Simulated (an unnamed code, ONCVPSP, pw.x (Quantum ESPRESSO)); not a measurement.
# From atom to crystal: ONCV potential for gallium

Ga (Z = 31), optimised norm-conserving Vanderbilt (ONCV), made with ONCVPSP 4.0.1.1 (patched build) (PBEsol, scalar-relativistic). Core [Ar] 3d10, reference 4s2 4p1. Waves: 4s: rc 1.85 bohr, ncon 3, nbas 7, qcut 3.3 1/bohr, 2 projectors, debl 3.4 Ha; 4p: rc 2.50 bohr, ncon 4, nbas 9, qcut 3.4 1/bohr, 2 projectors, debl 3.5 Ha; d scattering state at 0.09 Ha: rc 2.55 bohr, ncon 4, nbas 8, qcut 4.3 1/bohr, 2 projectors, debl 3 Ha. Local part: polynomial inside 1.30 bohr (lpopt 2, dvloc0 -1 Ha). Core correction: Teter function, fcfact 2, rcfact 1.25.

Atomic tests: cutoffs needed: 9.4 Ha and 38 Ha (the cutoffs (Ha) at which the residual kinetic energy of the hardest occupied pseudo-wave falls to 1 and 0.1 mHa per electron) The cutoffs count occupied waves only; projector 2 of the s channel, the hardest unoccupied one, needs 45 Ha at the loose tolerance.; ghost test: no bound ghost flagged; GHOST(+) flagged for s at 131.2 eV; largest excitation error: -83 meV (all-electron minus pseudo) for 4s1 4p0, out of 4 test configurations.

Crystal test: bcc Ga in pw.x 7.5, no spin, 14³ k-points, Fermi–Dirac smearing 0.01 Ry, cutoffs 90/360 Ry. The reference is all-electron LAPW (unnamed code) with the same functional, mesh and smearing; V0 and B0 come from Birch–Murnaghan fits to the pressures at five volumes. Errors are pseudo minus all-electron; Δ is the rms difference of the E(V) curves that follow from these fits, minima aligned, over ±6 % about the mean V0. Mesh and smearing are coarse, so the numbers serve the comparison and aren't converged zero-temperature values; the lattice is a test structure that the element need not adopt.

All-electron: a0 = 3.298 Å (V0 = 17.94 Å³/atom), B0 = 59.1 GPa.

Problem. How far does the potential miss the all-electron equation of state?

Solution. mean pressure error (GPa): -0.10; a0 (Å): 3.296; a0 error (%): -0.06; B0 error (%): +0.4; Δ (meV/atom): 0.4.

```
V (Å³/atom)  P all-electron (GPa)  P pseudo (GPa)
     17.214                  2.71            2.59
     17.667                  0.93            0.83
     18.120                 -0.58           -0.68
     18.573                 -1.88           -1.98
     19.026                 -2.99           -3.08
```

Problem. At the middle volume, how do free energy and pressure move when the wave cutoff is lowered (ecutrho kept at four times it)?

Solution.

| cutoff (Ry) | shift of F (meV/atom) | shift of P (GPa) |
| --- | --- | --- |
| 40 | +20.6 | -0.21 |
| 54 | +13.5 | +0.01 |
| 72 | +5.6 | -0.25 |

Input at the middle volume:

```
&control
  calculation='scf', prefix='x', pseudo_dir='./', outdir='./tmp', tstress=.true., disk_io='none'
/
&system
  ibrav=0, nat=1, ntyp=1, ecutwfc=90, ecutrho=360, nbnd=8,
  occupations='smearing', smearing='fd', degauss=0.01
/
&electrons
  conv_thr=1e-09, mixing_beta=0.4, electron_maxstep=70
/
ATOMIC_SPECIES
Ga 1.0 Ga.UPF
CELL_PARAMETERS angstrom
  -1.65462431 1.65462431 1.65462431
  1.65462431 -1.65462431 1.65462431
  1.65462431 1.65462431 -1.65462431
ATOMIC_POSITIONS crystal
Ga 0.0000 0.0000 0.0000
K_POINTS automatic
14 14 14 0 0 0
```

```bash
pw.x < Ga.scf.in > Ga.scf.out
```

Lines of the output:

```
Message from routine setup:
     using ibrav=0 with symmetry is DISCOURAGED, use correct ibrav instead
     lattice parameter (alat)  =       5.4158  a.u.
     unit-cell volume          =     122.2798 (a.u.)^3
     number of electrons       =         3.00
     number of Kohn-Sham states=            8
     kinetic-energy cutoff     =      90.0000  Ry
     charge density cutoff     =     360.0000  Ry
     scf convergence threshold =      1.0E-09
     Exchange-correlation= PBESOL
     number of k points=   104  Fermi-Dirac smearing, width (Ry)=  0.0100
     iteration #  1     ecut=    90.00 Ry     beta= 0.40
     total energy              =      -4.79153986 Ry
     estimated scf accuracy    <       0.00280987 Ry
     iteration #  2     ecut=    90.00 Ry     beta= 0.40
     total energy              =      -4.79121448 Ry
     estimated scf accuracy    <       0.00088465 Ry
     iteration #  3     ecut=    90.00 Ry     beta= 0.40
     total energy              =      -4.79124892 Ry
     estimated scf accuracy    <       0.00000074 Ry
     iteration #  4     ecut=    90.00 Ry     beta= 0.40
     total energy              =      -4.79125007 Ry
     estimated scf accuracy    <       0.00000002 Ry
     iteration #  5     ecut=    90.00 Ry     beta= 0.40
     total energy              =      -4.79125007 Ry
     estimated scf accuracy    <          5.1E-09 Ry
     iteration #  6     ecut=    90.00 Ry     beta= 0.40
     the Fermi energy is     6.0543 ev
!    total energy              =      -4.79125007 Ry
     estimated scf accuracy    <          2.0E-11 Ry
     smearing contrib. (-TS)   =      -0.00176294 Ry
     The total energy is F=E-TS. E is the sum of the following terms:
     one-electron contribution =       2.43721562 Ry
     hartree contribution      =       0.01499808 Ry
     xc contribution           =      -2.00419931 Ry
     ewald contribution        =      -5.23750151 Ry
     convergence has been achieved in   6 iterations
          total   stress  (Ry/bohr**3)                   (kbar)     P=       -6.83
     Message from routine punch:
     Nothing written, as per user request (disk_io='none')
```

The run at the middle volume (104 k-points, 6 iterations) took about 31 s on one core of a shared host (Neoverse-N1, 64 threads, 498 GiB, load 24).
